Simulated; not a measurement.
## Y2P: from a trial structure to a relaxed crystal

These are results of DFT PBE, scalar-relativistic, plane waves, PAW, not measurements. Cutoff 420 eV, Γ-centred k mesh, Gaussian smearing, no spin polarisation in the final step.

Y2P was placed on the 3R molybdenite structure type (R3m, No. 160), with P in place of Mo, Y in place of S, at a guessed volume.

```yaml
crystal:
  lattice:
    - [1.70074, 0.98192, 6.58502]
    - [-1.70074, 0.98192, 6.58502]
    - [0.00000, -1.96385, 6.58502]
  atoms:
    - { symbol: Y, position: [0.74840, 0.74840, 0.74840] }
    - { symbol: Y, position: [0.58490, 0.58490, 0.58490] }
    - { symbol: P, position: [0.00000, 0.00000, 0.00000] }
```

Cell and atoms relax at zero pressure; the relaxation can't lower the symmetry of the start. After a coarse first stage the cell is made exact in the group found at 0.06 Å.

Energies over the elements count from the elements' standard structures at the same level, with no empirical corrections.

Task: What does it relax into?

Result: It keeps R3m (No. 160). The result has the 3R molybdenite structure. Conventional cell: a = 3.862 Å, c = 19.490 Å. Y on Wyckoff site a (1 atom of the primitive cell) has 3 P at 2.82 Å; Y on Wyckoff site a (1 atom of the primitive cell) is coordinated by 3 P at 2.81 Å; P has 6 Y at 2.81–2.82 Å.

```cif
data_structure
_symmetry_space_group_name_H-M 'R3m:H'
_symmetry_Int_Tables_number 160
_cell_length_a 3.8624
_cell_length_b 3.8624
_cell_length_c 19.4904
_cell_angle_alpha 90.000
_cell_angle_beta 90.000
_cell_angle_gamma 120.000
_cell_volume 251.81
loop_
_atom_site_label
_atom_site_type_symbol
_atom_site_symmetry_multiplicity
_atom_site_Wyckoff_symbol
_atom_site_fract_x
_atom_site_fract_y
_atom_site_fract_z
_atom_site_occupancy
Y1 Y 3 a 0.00000 0.00000 0.24524 1
Y2 Y 3 a 0.33333 0.66667 0.08798 1
P1 P 3 a 0.00000 0.00000 0.00015 1
```

Task: What are its volume, energy, density and gap?

Result: The volume per atom is 27.98 Å³, the density is 4.13 g/cm³ and the energy over the elements is -0.84 eV/atom. The gap on the 12×12×12 mesh is 0 eV (a metal).

The final run used a 12×12×12 mesh on its 3-atom cell and 0.10 eV smearing. The k mesh leaves about 4 meV/atom of noise in metals. A structure relaxed within its symmetry needn't be a true minimum.

Cost: 3 runs of about 3 core-minutes in all, on Arm Neoverse V2 (shared hosts).